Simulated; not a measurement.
# AlAs (h-MgO (five-fold) type): optical response by level, part 2 of 2

Aim: the dielectric function of AlAs (h-MgO (five-fold) type) in the independent-particle picture, and how it depends on the functional. Plan: optics with PBE on 6×6×4; optics with r2SCAN on 6×6×4; optics with LDA on 6×6×4.

Plane waves, PAW; no local fields, no excitons.

### Step 4. Optics, LDA

The input, input.yaml:

```yaml
crystal:
  lattice:
    - [4.2047007435, 0.0, 0.0]
    - [-2.1023503718, 3.6413776592, 0.0]
    - [0.0, 0.0, 5.7435799658]
  atoms:
    - { symbol: Al, position: [0.3333333333, 0.6666666667, 0.25] }
    - { symbol: Al, position: [0.6666666667, 0.3333333333, 0.75] }
    - { symbol: As, position: [0.6666666667, 0.3333333333, 0.25] }
    - { symbol: As, position: [0.3333333333, 0.6666666667, 0.75] }
kpoints:
  mp_grid: { grid: [6, 6, 4] }
hamiltonian:
  xc: lda
scf:
  occupations: { method: fermi_dirac, width: 0.02 }
output:
  optics: { e_range: [0, 12], de: 0.05, sigma: 0.1, bands: auto }
  write_density: true
  write_potential: true
  elf: true
  volumetric_format: npy
```

Command:

```
$ dft run input.yaml --threads 4 --pin off --max-ram 3686MiB --backend cpu --events-out ev --progress --plain --runs-dir out
```

The program printed:

```text
Warning: RAYON_NUM_THREADS=4 ignored (pool sized by the plan → 4); use --threads N
Engine: dft, aarch64-unknown-linux-gnu
Pseudopotentials: kind: paw
Pseudopotential: Al, paw, valence charge 3, recommended cutoff 420 eV (normal), Al.paw
Pseudopotential: As, paw, valence charge 15, recommended cutoff 420 eV (normal), As.paw
Functional definition: SPW92
  exchange = slater_x
  correlation = pw_c
Crystal: 4 atoms, lattice volume = 87.939 Å³
Basis set: ecut = 420 eV, 1681 PW (Γ)
Bands: 22, of which v1, the nominal top of the filled ones, is band 18 counted from 1 (17 counted from 0)
Symmetry: 24 space group operations
Space group: P63/mmc (ITA 194), of the structure as read, at distance tolerance 4.4e-5 Å
k-points: 21 of 144
Non-local potential: Al, projectors of the file, l = 0: 2, l = 1: 2, l = 2: 1
Non-local potential: As, projectors of the file, l = 0: 2, l = 1: 2, l = 2: 3, l = 3: 1
PAW form: soft (Blöchl's): semilocal exchange-correlation on the pseudo side does not see the compensation charge
PAW frozen core: Al, regenerated for the run's functional, and the local potential with it (the file was generated under x = pbe(κ = 0.804, μ = 0.2195149727645171), c = pbe(β = 0.06672455060314922))
PAW frozen core: As, regenerated for the run's functional, and the local potential with it (the file was generated under x = pbe(κ = 0.804, μ = 0.2195149727645171), c = pbe(β = 0.06672455060314922))
PAW one-centre angular grid: Al, 110 points (default); XC on 64 Gauss nodes
PAW one-centre angular grid: As, 590 points (default); XC on 64 Gauss nodes
Initial density: superposition of atomic densities (neutral atoms: chi_scale 0, normalization atom), corrected by the library's trained network
Initial wavefunctions: pseudopotential atomic-orbital guess
Functional: x = slater, c = lda
SCF iter   1: F=—  HF=-10573.909789 eV  |F-HF|=—  |Δ(HF+E_count)|=         —  Δρ=4.28e-3  dr2=9.16e-3  ethr=1.77e-3  ⟨swp⟩=6.4  Hψ=2285  notcnv=0
preconditioner: auto → Resta (q_TF=auto, 2.351 Å⁻¹)  ε∞=4.8  [insulator: Δε(μ)=0.220 eV  Ē_g=8.126 eV  σ=0.020 eV  W_gap=0.83  n_scr=22 (ndim 8)  ℏωp=15.8 eV  f_vac=0.026  D(μ)=0.58/eV (n_scr^D=0)  ε∞_Penn≈4.8]
SCF iter   2: F=—  HF=-10573.906845 eV  |F-HF|=—  |Δ(HF+E_count)|=   2.94e-3  Δρ=2.35e-3  dr2=2.97e-3  ethr=2.54e-5  ⟨swp⟩=1.6  Hψ=654  notcnv=0
SCF iter   3: F=—  HF=-10573.906016 eV  |F-HF|=—  |Δ(HF+E_count)|=   8.28e-4  Δρ=2.60e-4  dr2=6.94e-5  ethr=8.25e-6  ⟨swp⟩=2.6  Hψ=692  notcnv=0
SCF iter   4: F=—  HF=-10573.905994 eV  |F-HF|=—  |Δ(HF+E_count)|=   2.25e-5  Δρ=3.95e-5  dr2=1.66e-6  ethr=1.93e-7  ⟨swp⟩=3.0  Hψ=866  notcnv=0
SCF iter   5: F=—  HF=-10573.905993 eV  |F-HF|=—  |Δ(HF+E_count)|=   7.86e-7  Δρ=1.32e-5  dr2=2.33e-7  ethr=4.61e-9  ⟨swp⟩=2.0  Hψ=839  notcnv=0
SCF iter   6: F=—  HF=-10573.905993 eV  |F-HF|=—  |Δ(HF+E_count)|=   2.15e-7  Δρ=7.50e-6  dr2=8.85e-8  ethr=6.48e-10  ⟨swp⟩=2.0  Hψ=841  notcnv=0
SCF iter   7: F=—  HF=-10573.905993 eV  |F-HF|=—  |Δ(HF+E_count)|=   4.90e-8  Δρ=3.29e-6  dr2=1.61e-8  ethr=2.46e-10  ⟨swp⟩=2.0  Hψ=837  notcnv=0
SCF iter   8: F=—  HF=-10573.905993 eV  |F-HF|=—  |Δ(HF+E_count)|=   1.09e-8  Δρ=6.91e-7  dr2=8.04e-10  ethr=4.48e-11  ⟨swp⟩=2.0  Hψ=839  notcnv=0
SCF iter   9: F=—  HF=-10573.905993 eV  |F-HF|=—  |Δ(HF+E_count)|=  4.00e-10  Δρ=8.28e-8  dr2=1.17e-11  ethr=2.23e-12  ⟨swp⟩=2.0  Hψ=841  notcnv=0
SCF iter  10: F=-10573.905993 eV  HF=-10573.905993 eV  |F-HF|=5.46e-12  |Δ(HF+E_count)|=  3.64e-12  Δρ=8.71e-9  dr2=1.07e-13  ethr=1.00e-12  ⟨swp⟩=2.4  Hψ=962  notcnv=0
SCF 1 converged in 10 iterations: F = -10573.905993 eV  dr2 = 1.07e-13
NSCF: frozen V_eff on 21 k-points
Optics k sum: 0 of 21 k-points
[...]
output.optics: what the bands over the 97 summed would add to eps1, eps2 and the energy-loss function is held between a lower and an upper bound (4 Lanczos steps). eps1, eps2 and their loss function (loss_summed_bands) are given on every row as the summed bands alone make them. Along an axis, on a row where the two bounds hold the loss function to about 1 % of the greater of itself and 0.5 % of |1/eps|, its cell (loss_completed) is given, with the completed eps1 and eps2 that it is formed of (a cell that is left empty reads nan in the table and null in the record). The two bounds hold it so along every axis on all 240 rows up to 12.000 eV. The run works to bound the rows up to 31.333 eV and no higher ones: a peak of the loss function over that energy may be left empty with no warning. To have the run work for it, set output.optics.bands.spectra_wanted_up_to to a higher energy. perfect_screening_sum, loss_f_sum_n_eff and, beside carriers, perfect_screening_limit are those of loss_summed_bands: over the bounded function the two sums would run over rows that are not all bounded, and lack what the bands left out lay past the top of the energy grid. Bounded is said of the bands left out alone, which are those that the basis at basis.ecutwfc holds: it says nothing of that cutoff, of the k-point mesh, of what the sum inside its cells errs by (eps2_relative_error), of the factors of all_electron_strengths, nor of how far the SCF is converged. The bands left out are taken at the k-points, and what their mean over the points' cells stands off that by is in neither bound: the run's estimate of it, which the test of a row counts in, is 0.00 % of |eps| at the most among the values given; where the mean stood off by over 0.5 % the points' spread read 0.1 to 3 times that
SCF converged after 10 iterations
Free energy (F): -10573.905993 eV
Harris-Foulkes:  -10573.905993 eV  (|F-HF|=5.46e-12)
Internal energy: -10573.905228 eV  (E = F + TS)
E sigma→0 (E₀):  -10573.905610 eV
Entropy (-TS):   -0.000765 eV (-0.191 meV/atom)
Fermi energy:    7.207508 eV
--- Per-component energies (eV) ---
  E_band       = -530.372317
  E_kinetic    = 254.598994
  E_local      = -4199.347302  (includes V_loc(G=0)·N_el)
  E_nonlocal   = -1309.304354
  E_hartree    = 2248.226380
  E_xc         = -236.850557
  E_vxc        = -218.204478  (∫ρ·V_xc dr)
  E_paw        = -4394.005621  (= ΣΔE_a)
  E_vpaw       = 445.432037  (= ΣTr[D̂ρ^β])
  E_aug_tail   = 0.000010  (compensation charges beyond the density's cutoff)
  E_ewald      = -2941.484671
  E_core_change = 4.261893  (= ΣΔE_core)
  E_smearing   = -0.000765  (= −TS)
  E_closure    = 0.000000  (closes the sum)
  Σ components = -10573.905993   (vs F -10573.905993, Δ=0.00e0)
--- Band table (eV; the first three rows and the last of 21) ---
  k-point 0: bands = ["-28.0186", "-28.0186", "-28.0186", "-28.0186", "-27.9926", "-27.9918", "-27.9879", "-27.9879", "-27.9851", "-27.9851", "-5.5778", "-3.4675", "1.8112", "4.5980", "4.5980", "5.9742", "6.1435", "6.1435", "8.1021", "8.3862", "9.8384", "9.8384"]
  k-point 1: bands = ["-28.0186", "-28.0186", "-28.0186", "-28.0186", "-27.9925", "-27.9919", "-27.9875", "-27.9875", "-27.9855", "-27.9855", "-5.3597", "-3.9283", "2.5945", "4.7821", "4.7821", "5.8659", "5.8659", "6.1917", "6.4279", "9.7799", "9.9063", "9.9063"]
  k-point 2: bands = ["-28.0186", "-28.0186", "-28.0186", "-28.0186", "-27.9922", "-27.9922", "-27.9865", "-27.9865", "-27.9865", "-27.9865", "-4.7473", "-4.7473", "4.2795", "4.2795", "5.2773", "5.2773", "5.2773", "5.2773", "7.8482", "7.8482", "10.3847", "10.3847"]
  k-point 20: bands = ["-28.0184", "-28.0184", "-28.0182", "-28.0182", "-27.9918", "-27.9918", "-27.9867", "-27.9867", "-27.9864", "-27.9864", "-3.6469", "-3.6469", "0.6977", "0.6977", "2.9422", "2.9422", "6.8791", "6.8791", "9.4949", "9.4949", "12.1603", "12.1603"]
```

It took 2.3 min on 4 threads of Arm Neoverse V2, shared host; peak memory 0.93 GiB.

optics.tsv begins:

```
# eps2_relative_error = 0.0010
# drude_weight_relative_error = 0.0075
# drude_damping_ev = 0e0
# drude_plasma_energy_squared_ev2(xx yy zz xy xz yz) = 9.023343 9.023343 5.273158 0.000000 0.000000 0.000000
# drude_plasma_energy_ev(xx yy zz) = 3.003888 3.003888 2.296336
# f_sum_n_eff(xx yy zz) = 18.867619 18.867619 18.675627 of n_electrons = 36.000000
# n_bands = 97
# n_bands_set_by = photon_energy
# valid_up_to_ev = 42.606192
```

The dielectric function from optics.tsv (yy equals xx), one row in 15 (narrow peaks fall between the rows):

```csv
E (eV),ε₂ xx,ε₂ zz,ε₁ xx,ε₁ zz
0.05,3.99,11.62,-3584.90,-2059.70
0.80,2.19,3.57,-1.29,10.65
1.55,4.01,4.66,7.03,18.04
2.30,2.53,15.04,16.24,38.20
3.05,12.44,48.45,12.09,-10.37
3.80,25.60,13.68,12.03,-14.77
4.55,14.19,5.62,-5.93,-8.15
5.30,13.76,3.76,-5.25,-1.43
6.05,7.80,5.78,-6.65,-3.76
6.80,4.54,4.52,-5.59,-3.48
7.55,2.96,2.69,-4.09,-3.70
8.30,2.25,1.77,-3.39,-2.95
9.05,1.38,1.25,-2.72,-2.29
9.80,0.98,0.97,-2.03,-1.85
10.55,0.80,0.66,-1.55,-1.43
11.30,0.54,0.49,-1.24,-1.06
```

Tallest peaks of ε₂ (mean of the periodic axes): 13.7 at 0.20 eV, 29.4 at 2.75 eV, 21.6 at 3.80 eV.

### Step 5. Comparison

```csv
level,mesh,tallest peak of ε₂,time
PBE,6×6×4,29.0 at 2.85 eV,1.8 min
r2SCAN,6×6×4,25.9 at 3.30 eV,2.4 min
LDA,6×6×4,29.4 at 2.75 eV,2.3 min
```

### Step 6. What came out

What follows sums up all 2 parts.

| quantity | value |
| --- | --- |
| tallest peak of ε₂, PBE | 29.0 at 2.85 eV |
| tallest peak of ε₂, r2SCAN | 25.9 at 3.30 eV |
| tallest peak of ε₂, LDA | 29.4 at 2.75 eV |

**Reading.** The bands overlap (by 0.6 to 0.9 eV on the mesh), so no ε∞ is quoted there; free carriers add a Drude term, which without damping shows in ε₁ alone. For such bands the peaks and the Drude weight on a 6×6×4 mesh aren't converged.
